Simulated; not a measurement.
All numbers below come from DFT PBE, scalar-relativistic, plane waves, PAW. Cutoff 420 eV, Γ-centred meshes of about 0.25 Å⁻¹ or finer for metals and 0.3 Å⁻¹ for insulators (2π included), Gaussian smearing. No spin polarisation.

These are static total energies at zero pressure.

Two forms of Ti4C3 were relaxed alike.

1.

```
Ti C
1.0
     1.54731    0.89334    9.77834
    -1.54731    0.89334    9.77834
     0.00000   -1.78668    9.77834
Ti C
4 3
Direct
  0.12220 0.12220 0.12220
  0.62605 0.62605 0.62605
  0.87780 0.87780 0.87780
  0.37395 0.37395 0.37395
  0.75323 0.75323 0.75323
  0.00000 0.00000 0.00000
  0.24677 0.24677 0.24677
```

2.

```
Ti C
1.0
     3.06567    0.00000    0.00000
     0.00000    4.30155    0.00000
     0.00000    0.00000    6.14744
Ti C
4 3
Direct
  0.00000 0.00000 0.00000
  0.50000 0.50000 0.23318
  0.50000 0.50000 0.76682
  0.00000 0.00000 0.50000
  0.50000 0.00000 0.74525
  0.50000 0.00000 0.25475
  0.00000 0.50000 0.00000
```

Problem. Which would you expect to be lower, and how large is the difference?

Solution. Cell 1 is lower, by 9 meV/atom. Cell 1 has space group R-3m (No. 166), 11.6 Å³/atom and no gap on its mesh; cell 2 has space group Pmmm (No. 47), 11.6 Å³/atom and no gap. Counting C atoms around Ti (those within 1.25 times the shortest such distance or 1.15 times the sum of covalent radii, 1.27 where that leaves under three; a slash parts the counts of unlike sites), cell 1 has Ti 3/6 and cell 2 has Ti 4/6. In cell 1, around Ti on its first site lie 3 C at 2.07 Å; Ti on its second site is surrounded by 6 C at 2.15–2.24 Å; C on a site of symmetry 3m is surrounded by 3 Ti at 2.07 Å and 3 Ti at 2.24 Å; 1 more site not described. In cell 2, around Ti on a site of symmetry mmm lie 6 C at 2.15–2.19 Å; around Ti on a site of symmetry mm2 lie 4 C at 2.10–2.15 Å and 5 Ti at 2.87–3.01 Å; C on a site of symmetry mm2 has 6 Ti at 2.15–2.19 Å; 2 more sites not described. Both come from trial cells of a structure search.

The k mesh leaves some 4 meV/atom of noise in the energy of each metallic cell. Trial moments fell under 0.15 μB along the way in R-3m and Pmmm; another start might hold them. With atoms moved at random, cell 1 and cell 2 came back.

Wall time of the runs, where recorded: PBE single point (2 runs, 7 atoms), 9.4 to 11 s each on one thread; PBE cell relaxation (2 runs, 7 atoms), 56 to 70 s each on one thread; PBE phonon run, 15 min on 3 threads. They ran on AMD EPYC 9R45 (Zen 5). Launch command of the longest: `dft run input.yaml --threads 3 --pin off --max-ram 7680MiB --backend cpu --events-out ev --progress --plain --runs-dir out`. Each time covers all that its run computed. The hosts were shared, so the times are rough. The program was a development build.
